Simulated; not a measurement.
Computed with an electronic-structure code, DFT PBE, scalar-relativistic, plane waves, PAW. All cells share a 420 eV cutoff and Γ-centred k meshes spaced about 0.3 Å⁻¹ or finer (0.25 for metals, 2π included). No spin polarisation.

Relaxed structures of HfBi3O, with energies over the first row. Coordination counts Bi or Hf atoms around O (for each partner element, those within 1.25 times its shortest distance or 1.15 times the sum of covalent radii, where it is the nearest in units of that sum or under 1.3).

| # | form | sites | V (Å³/atom) | coordination | ΔE (meV/atom) |
| --- | --- | --- | --- | --- | --- |
| 1 | P4/nmm | Hf 2c; Bi 2c, 2c, 2c; O 2a | 26.1 | O 4 | 0 |
| 2 | Amm2 | Hf 2b; Bi 4d, 2a; O 2a | 27.9 | O 2 | 96 |

A further structure, relaxed alike:

Space group P6/mmm (No. 191). a = 6.608 Å, b = 6.608 Å, c = 3.868 Å, α = 90.00°, β = 90.00°, γ = 120.00°
```
atom  site  symmetry       x       y       z
  Hf    1b     6/mmm  0.0000  0.0000  0.5000
  Bi    3g       mmm  0.5000  0.0000  0.5000
   O    1a     6/mmm  0.0000  0.0000  0.0000
```

Question: Place it among the others.

Answer: It is the highest, 243 meV/atom above row 1, with space group P6/mmm (No. 191) and 29.3 Å³/atom. Counting Bi or Hf atoms around O, this cell has O 2 and row 1 has O 4. Around Hf lie 2 O at 1.93 Å, 6 Bi at 3.30 Å and 2 Hf at 3.87 Å; Bi has 4 Bi at 3.30 Å, 2 Hf at 3.30 Å, 4 O at 3.83 Å and 2 Bi at 3.87 Å; O is surrounded by 2 Hf at 1.93 Å and 12 Bi at 3.83 Å.

Spin–orbit coupling, which can matter for Bi and Hf, is left out. A magnetic state wasn't ruled out in cells without spin, among them P6/mmm. Cells relaxed within their symmetry can be saddle points.

Wall times, where recorded: PBE cell relaxation (3 runs, 5 to 10 atoms), 80 s to 8.8 min each on one thread; PBE phonon run, 16 min on 3 threads. They ran on Arm Neoverse V2. Launch command of the longest: `dft run input.yaml --threads 3 --pin off --max-ram 7680MiB --backend cpu --events-out ev --progress --plain --runs-dir out`. Each time covers all that its run computed. The hosts were shared, and the program was a development build.
